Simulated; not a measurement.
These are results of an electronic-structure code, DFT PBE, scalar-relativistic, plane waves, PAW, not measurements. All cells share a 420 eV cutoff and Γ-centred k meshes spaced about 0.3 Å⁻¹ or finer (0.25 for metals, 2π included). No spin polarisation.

All energies are static (0 K, no zero-point motion).

Two forms of Nb2AlB5 were relaxed alike.

1.

```yaml
crystal:
  lattice:
    - [3.10908, 0.00000, 0.00000]
    - [-1.55454, 2.69255, 0.00000]
    - [0.00000, 0.00000, 9.46029]
  atoms:
    - { symbol: Al, position: [0.00000, 0.00000, 0.98111] }
    - { symbol: Nb, position: [0.00000, 0.00000, 0.69498] }
    - { symbol: Nb, position: [0.00000, 0.00000, 0.34315] }
    - { symbol: B, position: [0.33333, 0.66667, 0.15707] }
    - { symbol: B, position: [0.66667, 0.33333, 0.16078] }
    - { symbol: B, position: [0.33333, 0.66667, 0.51665] }
    - { symbol: B, position: [0.66667, 0.33333, 0.52036] }
    - { symbol: B, position: [0.33333, 0.66667, 0.84490] }
```

2.

```yaml
crystal:
  lattice:
    - [1.54141, 0.88993, 9.54551]
    - [-1.54141, 0.88993, 9.54551]
    - [0.00000, -1.77987, 9.54551]
  atoms:
    - { symbol: Al, position: [0.00000, 0.00000, 0.00000] }
    - { symbol: Nb, position: [0.12019, 0.12019, 0.12019] }
    - { symbol: Nb, position: [0.87982, 0.87982, 0.87982] }
    - { symbol: B, position: [0.72461, 0.72461, 0.72461] }
    - { symbol: B, position: [0.38954, 0.38954, 0.38954] }
    - { symbol: B, position: [0.27539, 0.27539, 0.27539] }
    - { symbol: B, position: [0.61047, 0.61047, 0.61047] }
    - { symbol: B, position: [0.50000, 0.50000, 0.50000] }
```

Problem. Which would you expect to be lower, and how large is the difference?

Solution. Cell 2 is lower, by 62 meV/atom. Cell 1 has space group P3m1 (No. 156), 9.9 Å³/atom and no gap on its mesh; cell 2 has space group R-3m (No. 166), 9.8 Å³/atom and no gap. Counting B atoms around Al and Nb (those within 1.25 times the shortest such distance or 1.15 times the sum of covalent radii, 1.27 where that leaves under three; a plus sign parts nearer from farther groups; a slash parts the counts of unlike sites), cell 1 has Nb 9/12, Al 3+6 and cell 2 has Nb 3+6, Al 12. Cell 1 and cell 2 both hold B–B nets. Both come from trial cells of a structure search, whose lowest cell (Cmcm, 9.6 Å³/atom) lies 85 meV/atom below the lower of the two.

Trial moments fell under 0.15 μB along the way in P3m1 and R-3m; another start might hold them. Cells relaxed within their symmetry can be saddle points. Some candidate types were left out of the draw beforehand, so a known form may be missing.

Wall times, where recorded: PBE single point (2 runs, 8 atoms), 5.9 to 7.2 s each; PBE cell relaxation (3 runs, 8 to 16 atoms), 30 s to 6.5 min each. They ran on one thread of Intel Xeon 6975P-C (Granite Rapids). Launch command: `dft run input.yaml --threads 1 --pin off --max-ram 2560MiB --backend cpu --events-out ev --progress --plain --runs-dir out`. Each time covers all that its run computed. The hosts were shared, and the program was a development build.
